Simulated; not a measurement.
# zigzag silicene nanoribbon (N = 4, bare edges): bands by functional and under strain

Aim: is the zigzag silicene nanoribbon (N = 4, bare edges) a metal or a semiconductor?

Main program and level: unnamed code; DFT PBE, plane waves, PAW; relaxation of a wire's period, in the first sound run; inputs show where later runs differ.

## 1. The structure

The cell holds 8 atoms: 8 Si. Cell: a = 18.250 Å, b = 7.450 Å, c = 3.897 Å, α = 90.0°, β = 90.0°, γ = 90.0°. Vacuum lies along a and b. The structure's axis is c.

Coordinates:

```cif
data_structure
_symmetry_space_group_name_H-M 'P 1'
_symmetry_Int_Tables_number 1
_cell_length_a 18.2500
_cell_length_b 7.4500
_cell_length_c 3.8971
_cell_angle_alpha 90.000
_cell_angle_beta 90.000
_cell_angle_gamma 90.000
_cell_volume 529.86
loop_
_atom_site_label
_atom_site_type_symbol
_atom_site_fract_x
_atom_site_fract_y
_atom_site_fract_z
_atom_site_occupancy
Si1 Si 0.19178 0.53020 0.00000 1
Si2 Si 0.43836 0.46980 0.00000 1
Si3 Si 0.56164 0.53020 0.00000 1
Si4 Si 0.80822 0.46980 0.00000 1
Si5 Si 0.25342 0.46980 0.50000 1
Si6 Si 0.37671 0.53020 0.50000 1
Si7 Si 0.62329 0.46980 0.50000 1
Si8 Si 0.74658 0.53020 0.50000 1
```

## 2. The relaxed wire

Band widths follow the bond lengths, so the wire is relaxed first. The atoms and the third cell vector are free; the box across stays fixed as vacuum. Moments are seeded so that a magnetic state can form if it lies lower. A Fermi-Dirac smearing is set since the result may be a metal. The pressure printed is a third of the stress's trace over the whole box, vacuum included; only the stress along the axis is relaxed.

The input, input.yaml:

```yaml
crystal:
  lattice:
    - [18.25, 0.0, 0.0]
    - [0.0, 7.45, 0.0]
    - [0.0, 0.0, 3.897114317]
  atoms:
    - { symbol: Si, position: [0.191780822, 0.530201342, 0.0], spin: 0.5 }
    - { symbol: Si, position: [0.438356164, 0.469798658, 0.0] }
    - { symbol: Si, position: [0.561643836, 0.530201342, 0.0] }
    - { symbol: Si, position: [0.808219178, 0.469798658, 0.0], spin: -0.5 }
    - { symbol: Si, position: [0.253424658, 0.469798658, 0.5] }
    - { symbol: Si, position: [0.376712329, 0.530201342, 0.5] }
    - { symbol: Si, position: [0.623287671, 0.469798658, 0.5] }
    - { symbol: Si, position: [0.746575342, 0.530201342, 0.5] }
magnetization:
  spin_polarized: true
kpoints:
  mp_grid: { grid: [1, 1, 21] }
scf:
  occupations: { method: fermi_dirac, width: 0.05 }
hamiltonian:
  xc: pbe
relax:
  cell: { fix: [a, b, alpha, beta, gamma] }
  max_steps: 60
```

Command:

```console
$ dft run input.yaml --threads 8 --pin off --max-ram 16384MiB --backend cpu --events-out ev --progress --plain --runs-dir out
```

Numbers of over 12 decimals in the logs are rounded to 6 here.

Log:

```text
Engine: dft, x86_64-unknown-linux-gnu
Pseudopotentials: kind: paw
Pseudopotential: Si, paw, valence charge 4, recommended cutoff 420 eV (normal), Si.paw
Functional definition: PBE
  parameter kappa = 0.804
  parameter beta = 0.066725
  exchange = pbe_x(kappa = kappa, mu = beta*pi^2/3)
  correlation = pbe_c(beta = beta)
Crystal: 8 atoms, lattice volume = 529.861 Å³
Basis set: ecut = 420 eV, 10341 PW (Γ), exchange–correlation on 250×100×54 points (8 copies of the dense FFT grid, shifted against one another)
Bands: 25, of which v1, the nominal top of the filled ones, is band 16 counted from 1 (15 counted from 0)
Symmetry: 2 space group operations
Space group: Pm (ITA 6), of the structure as read, at distance tolerance 8.1e-5 Å
Magnetic group: BNS 10.44 (UNI 51), of the structure as read, at distance tolerance 8.1e-5 Å
k-points: 11 of 21
Non-local potential: Si, projectors of the file, l = 0: 2, l = 1: 2, l = 2: 2
PAW form: soft (Blöchl's): semilocal exchange-correlation on the pseudo side does not see the compensation charge
PAW one-centre angular grid: Si, 110 points (default); XC on 64 Gauss nodes
Initial density: superposition of atomic densities (neutral atoms: chi_scale 0, normalization atom)
Starting moments: Σ|m| = 1 μB on 2 of 8 sites
Starting magnetic order: antiferromagnet; an inversion exchanges its spin sublattices: spin-degenerate at every k-point
Initial wavefunctions: pseudopotential atomic-orbital guess
Functional: x = pbe(κ = 0.804, μ = 0.219515), c = pbe(β = 0.066725)
SCF iter   1: F=—  HF=-5079.726734 eV  |F-HF|=—  |Δ(HF+E_count)|=         —  Δρ=1.20e-2 (↑1.20e-2 ↓1.20e-2)  dr2=4.15e0  dr2_m=1.74e-2  M=-0.000 μB ∫|m|=0.832 μB  β_m=0.30  ethr=3.10e-3  ⟨swp⟩=10.0  Hψ=3924  notcnv=0  defer=4
preconditioner: auto → Resta (q_TF=auto, 1.709 Å⁻¹)  ε∞=2.7  [insulator: Δε(μ)=0.131 eV  Ē_g=6.928 eV  σ=0.050 eV  W_gap=0.57  n_scr=34 (ndim 8)  ℏωp=9.1 eV  f_vac=0.401  D(μ)=3.92/eV (n_scr^D=16)  ε∞_Penn≈2.7  vacuum switching on, ρ_ref=3.5e-3 e/Å³]
spin=Collinear: Resta preconditioning applied to the charge; magnetization (m = ρ↑ − ρ↓) channel mixes plain (no charge-response kernel on spin).
SCF iter   2: F=—  HF=-5079.035773 eV  |F-HF|=—  |Δ(HF+E_count)|=   6.91e-1  Δρ=8.43e-3 (↑8.43e-3 ↓8.43e-3)  dr2=1.88e0  dr2_m=1.06e-2  M=-0.000 μB ∫|m|=0.849 μB  β_m=0.30  ethr=3.10e-3  ⟨swp⟩=3.9  Hψ=1089  notcnv=0  defer=38
SCF iter   3: F=—  HF=-5078.544117 eV  |F-HF|=—  |Δ(HF+E_count)|=   4.92e-1  Δρ=3.02e-3 (↑3.02e-3 ↓3.02e-3)  dr2=5.86e-1  dr2_m=8.20e-3  M=0.001 μB ∫|m|=0.954 μB  β_m=0.30  ethr=3.10e-3  ⟨swp⟩=3.8  Hψ=1256  notcnv=0  defer=40
SCF iter   4: F=—  HF=-5078.476602 eV  |F-HF|=—  |Δ(HF+E_count)|=   6.75e-2  Δρ=1.47e-3 (↑1.47e-3 ↓1.45e-3)  dr2=3.69e-2  dr2_m=5.52e-3  M=-0.002 μB ∫|m|=0.979 μB  β_m=0.30  ethr=1.83e-3  ⟨swp⟩=2.4  Hψ=772  notcnv=0  defer=46
SCF iter   5: F=—  HF=-5078.487625 eV  |F-HF|=—  |Δ(HF+E_count)|=   1.10e-2  Δρ=1.15e-3 (↑1.03e-3 ↓1.15e-3)  dr2=1.84e-2  dr2_m=4.27e-3  M=0.011 μB ∫|m|=1.023 μB  β_m=1.00  ethr=1.15e-4  ⟨swp⟩=3.5  Hψ=1054  notcnv=0  defer=46
SCF iter   6: F=—  HF=-5078.509455 eV  |F-HF|=—  |Δ(HF+E_count)|=   2.18e-2  Δρ=8.76e-4 (↑8.76e-4 ↓6.67e-4)  dr2=2.16e-2  dr2_m=1.81e-3  M=-0.012 μB ∫|m|=1.176 μB  β_m=1.00  ethr=5.76e-5  ⟨swp⟩=2.1  Hψ=949  notcnv=0  defer=46
SCF iter   7: F=—  HF=-5078.518539 eV  |F-HF|=—  |Δ(HF+E_count)|=   9.08e-3  Δρ=4.77e-4 (↑4.77e-4 ↓3.91e-4)  dr2=2.65e-3  dr2_m=7.16e-4  M=-0.007 μB ∫|m|=1.281 μB  β_m=1.00  ethr=5.76e-5  ⟨swp⟩=2.5  Hψ=815  notcnv=0  defer=46
SCF iter   8: F=—  HF=-5078.521767 eV  |F-HF|=—  |Δ(HF+E_count)|=   3.23e-3  Δρ=2.74e-4 (↑2.74e-4 ↓2.67e-4)  dr2=7.37e-4  dr2_m=2.70e-4  M=-0.002 μB ∫|m|=1.347 μB  β_m=1.00  ethr=8.30e-6  ⟨swp⟩=2.1  Hψ=825  notcnv=0  defer=46
SCF iter   9: F=—  HF=-5078.522843 eV  |F-HF|=—  |Δ(HF+E_count)|=   1.08e-3  Δρ=1.51e-4 (↑1.42e-4 ↓1.51e-4)  dr2=3.29e-4  dr2_m=8.81e-5  M=0.000 μB ∫|m|=1.383 μB  β_m=0.30  ethr=2.30e-6  ⟨swp⟩=2.0  Hψ=844  notcnv=0  defer=46
Mixer restart at iter 9: flushing history
spin-set hold released at iteration 9 (site moments contracting): the magnetisation degrees of freedom join the quasi-Newton model from the next iteration; the mixer history was flushed
SCF iter  10: F=—  HF=-5078.522850 eV  |F-HF|=—  |Δ(HF+E_count)|=   7.05e-6  Δρ=1.25e-4 (↑1.25e-4 ↓1.23e-4)  dr2=1.52e-4  dr2_m=6.66e-5  M=-0.001 μB ∫|m|=1.391 μB  β_m=0.37  ethr=1.03e-6  ⟨swp⟩=2.0  Hψ=596  notcnv=0  defer=46
SCF iter  11: F=—  HF=-5078.522912 eV  |F-HF|=—  |Δ(HF+E_count)|=   6.24e-5  Δρ=1.09e-4 (↑9.66e-5 ↓1.09e-4)  dr2=1.49e-4  dr2_m=4.60e-5  M=0.001 μB ∫|m|=1.397 μB  β_m=0.27  ethr=4.74e-7  ⟨swp⟩=2.1  Hψ=684  notcnv=0  defer=46
SCF iter  12: F=—  HF=-5078.523017 eV  |F-HF|=—  |Δ(HF+E_count)|=   1.05e-4  Δρ=8.15e-5 (↑8.15e-5 ↓7.11e-5)  dr2=1.84e-4  dr2_m=2.53e-5  M=-0.002 μB ∫|m|=1.407 μB  β_m=0.31  ethr=4.66e-7  ⟨swp⟩=2.3  Hψ=799  notcnv=0  defer=46
SCF iter  13: F=—  HF=-5078.523120 eV  |F-HF|=—  |Δ(HF+E_count)|=   1.03e-4  Δρ=4.36e-5 (↑4.24e-5 ↓4.36e-5)  dr2=4.17e-6  dr2_m=8.57e-6  M=0.000 μB ∫|m|=1.419 μB  β_m=0.66  ethr=4.66e-7  ⟨swp⟩=2.0  Hψ=812  notcnv=0  defer=46
SCF iter  14: F=—  HF=-5078.523066 eV  |F-HF|=—  |Δ(HF+E_count)|=   5.36e-5  Δρ=1.66e-5 (↑1.66e-5 ↓1.62e-5)  dr2=3.86e-6  dr2_m=1.16e-6  M=-0.000 μB ∫|m|=1.433 μB  β_m=0.64  ethr=1.30e-8  ⟨swp⟩=3.0  Hψ=1252  notcnv=0  defer=48
SCF iter  15: F=—  HF=-5078.523073 eV  |F-HF|=—  |Δ(HF+E_count)|=   7.09e-6  Δρ=7.57e-6 (↑7.57e-6 ↓7.15e-6)  dr2=5.98e-7  dr2_m=2.36e-7  M=0.000 μB ∫|m|=1.438 μB  β_m=0.66  ethr=1.20e-8  ⟨swp⟩=2.1  Hψ=879  notcnv=0  defer=48
SCF iter  16: F=—  HF=-5078.523074 eV  |F-HF|=—  |Δ(HF+E_count)|=   1.09e-6  Δρ=4.40e-6 (↑4.29e-6 ↓4.40e-6)  dr2=3.53e-8  dr2_m=8.79e-8  M=0.000 μB ∫|m|=1.439 μB  β_m=0.83  ethr=3.13e-10  ⟨swp⟩=3.0  Hψ=2205  notcnv=0
SCF iter  17: F=—  HF=-5078.523075 eV  |F-HF|=—  |Δ(HF+E_count)|=   5.28e-7  Δρ=1.73e-6 (↑1.63e-6 ↓1.73e-6)  dr2=2.25e-8  dr2_m=1.23e-8  M=0.000 μB ∫|m|=1.440 μB  β_m=0.86  ethr=1.10e-10  ⟨swp⟩=5.0  Hψ=1836  notcnv=0
SCF iter  18: F=—  HF=-5078.523075 eV  |F-HF|=—  |Δ(HF+E_count)|=   7.23e-8  Δρ=6.54e-7 (↑6.54e-7 ↓6.54e-7)  dr2=5.78e-9  dr2_m=1.67e-9  M=0.000 μB ∫|m|=1.440 μB  β_m=0.83  ethr=7.03e-11  ⟨swp⟩=4.0  Hψ=1691  notcnv=0
SCF iter  19: F=-5078.523075 eV  HF=-5078.523075 eV  |F-HF|=4.94e-10  |Δ(HF+E_count)|=   8.81e-9  Δρ=2.12e-7 (↑2.05e-7 ↓2.12e-7)  dr2=1.76e-10  dr2_m=1.98e-10  M=-0.000 μB ∫|m|=1.440 μB  ethr=1.81e-11  ⟨swp⟩=4.0  Hψ=1495  notcnv=0
SCF 1 converged in 19 iterations: F = -5078.523075 eV  dr2 = 1.76e-10
[...]
relax step   5: F+E_penalty+E_count = -5078.59240290 eV  Δ(F+E_penalty+E_count) = -3.186e-3 eV  max|allowed force component| = 4.018e-2 eV/Å  Δτ_max = 0.0806 Å  P = +0.092 GPa  Ω = 522.088 Å³  energy of the carried Pulay correction = +3.182e-4 eV  fix = [a, b, alpha, beta, gamma]  reactions: a -0.043, b +0.368 GPa; gamma +0.008 GPa/rad  (11 SCF iters, dr2 threshold 5.93e-7 eV, accepted)
[...]
relax step   6: F+E_penalty+E_count = -5078.59322050 eV  Δ(F+E_penalty+E_count) = -8.176e-4 eV  max|allowed force component| = 8.702e-3 eV/Å  Δτ_max = 0.0225 Å  P = +0.142 GPa  Ω = 521.415 Å³  energy of the carried Pulay correction = +3.460e-4 eV  fix = [a, b, alpha, beta, gamma]  reactions: a +0.038, b +0.362 GPa; gamma -0.007 GPa/rad  (11 SCF iters, dr2 threshold 1.01e-7 eV, accepted)
[...]
relax step   7: F+E_penalty+E_count = -5078.59327993 eV  Δ(F+E_penalty+E_count) = -5.943e-5 eV  max|allowed force component| = 3.475e-3 eV/Å  Δτ_max = 0.0108 Å  P = +0.126 GPa  Ω = 521.618 Å³  energy of the carried Pulay correction = +3.376e-4 eV  fix = [a, b, alpha, beta, gamma]  reactions: a +0.024, b +0.361 GPa; gamma -0.010 GPa/rad  (11 SCF iters, accepted)
Initial wavefunctions: pseudopotential atomic-orbital guess (no wavefunctions were taken with the density)
iter 1 solved again at ethr=2.87e-6 eV; its pass at ethr=3.10e-3 eV (dr2=9.19e-4 eV) is discarded
SCF iter   1: F=—  HF=-5078.593148 eV  |F-HF|=—  |Δ(HF+E_count)|=         —  Δρ=3.36e-6 (↑3.36e-6 ↓3.33e-6)  dr2=3.09e-8  dr2_m=2.88e-10  M=0.000 μB ∫|m|=1.460 μB  β_m=0.30  ethr=2.87e-6  ⟨swp⟩=3.0  Hψ=5198  notcnv=0
eigensolver tolerance schedule: the retry pair's looser diagonalisation over-reported the residual by 29734.51 of it (diagonalisation noise at an unbounded share of the residual, at the tolerance the schedule requests for it); recorded, not acted on — ethr = c·dr2/N_el stays at c = 1.0e-1
preconditioner: auto → Resta (q_TF=auto, 1.713 Å⁻¹)  ε∞=2.9  [insulator: Δε(μ)=0.390 eV  Ē_g=6.705 eV  σ=0.050 eV  W_gap=0.96  n_scr=34 (ndim 8)  ℏωp=9.2 eV  f_vac=0.448  D(μ)=0.43/eV (n_scr^D=2)  ε∞_Penn≈2.9  vacuum switching on, ρ_ref=3.3e-3 e/Å³]
spin=Collinear: Resta preconditioning applied to the charge; magnetization (m = ρ↑ − ρ↓) channel mixes plain (no charge-response kernel on spin).
SCF iter   2: F=—  HF=-5078.592995 eV  |F-HF|=—  |Δ(HF+E_count)|=   1.52e-4  Δρ=2.30e-6 (↑2.30e-6 ↓2.30e-6)  dr2=1.07e-8  dr2_m=9.33e-11  M=-0.000 μB ∫|m|=1.460 μB  β_m=0.37  ethr=9.66e-11  ⟨swp⟩=4.0  Hψ=1596  notcnv=0
SCF iter   3: F=—  HF=-5078.592995 eV  |F-HF|=—  |Δ(HF+E_count)|=   1.19e-7  Δρ=1.47e-6 (↑1.47e-6 ↓1.47e-6)  dr2=4.14e-9  dr2_m=4.18e-11  M=0.000 μB ∫|m|=1.460 μB  β_m=0.62  ethr=3.35e-11  ⟨swp⟩=2.2  Hψ=918  notcnv=0
SCF iter   4: F=—  HF=-5078.592996 eV  |F-HF|=—  |Δ(HF+E_count)|=   8.43e-8  Δρ=2.58e-7 (↑2.58e-7 ↓2.43e-7)  dr2=1.05e-8  dr2_m=7.61e-12  M=-0.000 μB ∫|m|=1.460 μB  β_m=0.62  ethr=1.29e-11  ⟨swp⟩=2.0  Hψ=902  notcnv=0
SCF iter   5: F=—  HF=-5078.592996 eV  |F-HF|=—  |Δ(HF+E_count)|=  2.73e-10  Δρ=7.01e-8 (↑7.01e-8 ↓5.63e-8)  dr2=5.35e-10  dr2_m=1.78e-12  M=0.000 μB ∫|m|=1.460 μB  β_m=0.52  ethr=1.29e-11  ⟨swp⟩=1.7  Hψ=606  notcnv=0
SCF iter   6: F=—  HF=-5078.592996 eV  |F-HF|=—  |Δ(HF+E_count)|=  9.09e-13  Δρ=4.89e-8 (↑4.05e-8 ↓4.89e-8)  dr2=2.63e-10  dr2_m=1.08e-12  M=-0.000 μB ∫|m|=1.460 μB  β_m=0.37  ethr=1.67e-12  ⟨swp⟩=1.1  Hψ=552  notcnv=0
SCF iter   7: F=-5078.592996 eV  HF=-5078.592996 eV  |F-HF|=8.19e-12  |Δ(HF+E_count)|=  1.91e-11  Δρ=3.33e-8 (↑3.31e-8 ↓3.33e-8)  dr2=2.32e-11  dr2_m=6.04e-13  M=-0.000 μB ∫|m|=1.460 μB  ethr=1.00e-12  ⟨swp⟩=3.0  Hψ=1628  notcnv=0
SCF 8 converged in 7 iterations: F = -5078.592996 eV  dr2 = 2.32e-11
relax step   8: F+E_penalty+E_count = -5078.59299558 eV  Δ(F+E_penalty+E_count) = +2.843e-4 eV  max|allowed force component| = 3.435e-3 eV/Å  Δτ_max = 0.0000 Å  P = +0.125 GPa  Ω = 521.618 Å³  fix = [a, b, alpha, beta, gamma]  reactions: a +0.023, b +0.360 GPa; gamma -0.010 GPa/rad  stress off target by 7.46e-3 GPa on what of the cell is left free  SCF on the basis re-selected at this cell (its energy is not comparable with the rows above)  (7 SCF iters)
basis re-selected at this cell: Δ(F+E_penalty+E_count) = +2.843e-4 eV, ΔP = -0.001 GPa vs the last step (what re-selecting the basis moved, of the pressure what is left beyond the Pulay correction that the steps carried, after the strain that the cell walked since its last selection, with what the two solves' SCF thresholds leave and, on support functions, any second-order correction that the steps lacked; it is no m [...]
SCF converged after 7 iterations
Magnetization: -0.0000 μB (16.0000 up, 16.0000 down)
Absolute magnetization: 1.4700 μB (∫|ρ↑−ρ↓|, with the PAW one-centre terms)
Spin contamination: 0.6246 ħ² per cell (⟨S²⟩ above its minimum at these occupations)
Per-site moments (μB) at R_I (Å): [(0.118903, 0.951658), (0.024274, 0.933208), (-0.024274, 0.933208), (-0.118902, 0.951658), (0.037974, 0.941523), (0.00765444, 0.933208), (-0.00765442, 0.933208), (-0.037974, 0.941523)]
Free energy (F): -5078.592996 eV
Harris-Foulkes:  -5078.592996 eV  (|F-HF|=8.19e-12)
Internal energy: -5078.586932 eV  (E = F + TS)
E sigma→0 (E₀):  -5078.589964 eV
Entropy (-TS):   -0.006064 eV (-0.758 meV/atom)
Fermi energy:    -1.436647 eV
--- Per-component energies (eV) ---
  E_band       = -187.060634
  E_kinetic    = 307.403357
  E_local      = -1869.297991  (includes V_loc(G=0)·N_el)
  E_nonlocal   = 209.948817
  E_hartree    = 771.586664
  E_xc         = -432.058166
  E_vxc        = -360.450177  (∫ρ·V_xc dr)
  E_paw        = -4100.264372  (= ΣΔE_a)
  E_vpaw       = -17.838118  (= ΣTr[D̂ρ^β])
  E_aug_tail   = 0.000053  (compensation charges beyond the density's cutoff)
  E_ewald      = 34.094706
  E_smearing   = -0.006064  (= −TS)
  E_closure    = -0.000000  (closes the sum)
  Σ components = -5078.592996   (vs F -5078.592996, Δ=0.00e0)
--- Forces (eV/Å), atoms counted from 1 ---
  atom   1  Si     0.00343489    -0.00336783     0.00000000
  atom   2  Si    -0.00279974    -0.00041468     0.00000000
  atom   3  Si     0.00280064     0.00041540    -0.00000000
  atom   4  Si    -0.00343322     0.00336572    -0.00000000
  atom   5  Si    -0.00112124     0.00184325    -0.00000000
  atom   6  Si    -0.00018110    -0.00065039     0.00000000
  atom   7  Si     0.00018472     0.00064893    -0.00000000
  atom   8  Si     0.00111487    -0.00184043     0.00000000
  max |Σ_I F_I| component: 1.88e-7 eV/Å
--- Stress (GPa, compression-positive) ---
        0.023322       0.009704      -0.000000
        0.009704       0.359580      -0.000000
       -0.000000      -0.000000      -0.007460
  P = ⅓ Tr σ = 0.1251 GPa (1.251 kbar)
--- Relaxed structure (7 steps of the walk, 7 accepted, 1 SCFs on fresh bases) ---
  F+E_penalty+E_count = -5078.59299558 eV   max|allowed force component| = 3.435e-3 eV/Å   (the final SCF, on the basis selected at the relaxed cell)
  cell:  # Å, volume = 521.6181 Å³
    - [18.25, 0, 0]
    - [0, 7.45, 0]
    - [0, 0, 3.836485]
  atoms:
    - { symbol: Si, position: [0.192197, 0.545465, -2.1634000498646966e-19] }
    - { symbol: Si, position: [0.438877, 0.471349, -2.708214385943835e-19] }
    - { symbol: Si, position: [0.561123, 0.528651, 2.7082823025659203e-19] }
    - { symbol: Si, position: [0.807803, 0.454534, 2.1636714842543814e-19] }
    - { symbol: Si, position: [0.250871, 0.450912, 0.500000] }
    - { symbol: Si, position: [0.374269, 0.500805, 0.500000] }
    - { symbol: Si, position: [0.625731, 0.499195, 0.500000] }
    - { symbol: Si, position: [0.749129, 0.549088, 0.500000] }
```

Elapsed: 32 s, on 8 threads of Intel Xeon Platinum 8375C at 2.90GHz (Ice Lake), shared host; peak memory 1.2 GiB; 4 min of CPU time.

The steps of the relaxation:

```
step  energy less that of the first step (eV)  largest force component (eV/Å)  pressure (GPa)  volume (Å³)
   1                                   0.0000                          0.2394           -0.17       529.86
   2                                  -0.0423                          0.1171            0.04       519.32
   3                                  -0.0502                          0.0663            0.14       520.65
   4                                  -0.0661                          0.0974            0.11       521.26
   5                                  -0.0693                          0.0402            0.09       522.09
   6                                  -0.0701                          0.0087            0.14       521.41
   7                                  -0.0702                          0.0035            0.13       521.62
  8*                                  -0.0699                          0.0034            0.13       521.62
```

Relaxation steps marked * repeat the geometry before them on a plane-wave basis chosen anew for their cell, so energy and pressure can jump there.

The run keeps the 2 symmetry operations that it works with, so distortions that break them were not tested.

```
cell as run  before  after  change
      c (Å)   3.897  3.836  -1.6 %
```

The atoms that moved most (Å, along periodic axes as changes of fractional coordinates times the final cell, across vacuum about the mean position):

```
atom      dx      dy     dz  length
 Si7   0.045   0.219  0.000   0.223
 Si6  -0.045  -0.219  0.000   0.223
 Si5  -0.047  -0.141  0.000   0.148
 Si8   0.047   0.141  0.000   0.148
 Si4  -0.008  -0.114  0.000   0.114
 Si1   0.008   0.114  0.000   0.114
 Si2   0.010   0.012  0.000   0.015
 Si3  -0.010  -0.012  0.000   0.015
```

Numbers from this step:

- energy at zero smearing: -5078.5900 eV
- absolute moment: 1.470 μB
- cell length along the wire: 3.836 Å

Site moment by atom:

```
atom  site moment (μB)
 Si1             0.119
 Si2             0.024
 Si3            -0.024
 Si4            -0.119
 Si5             0.038
 Si6             0.008
 Si7            -0.008
 Si8            -0.038
```

The cell's length comes to 3.836 Å with an absolute moment of 1.47 μB a cell.

[end of part 1 of 4]

[Logs are printed without paths, hosts, clocks, repeated set-up lines and the standing remarks that a program may print on its own settings, such as how far it seeks lower states.]

[Hosts, paths, dates, database ids (printed as entryN), source tags and the programs' standing remarks are cut or masked in the printed files.]
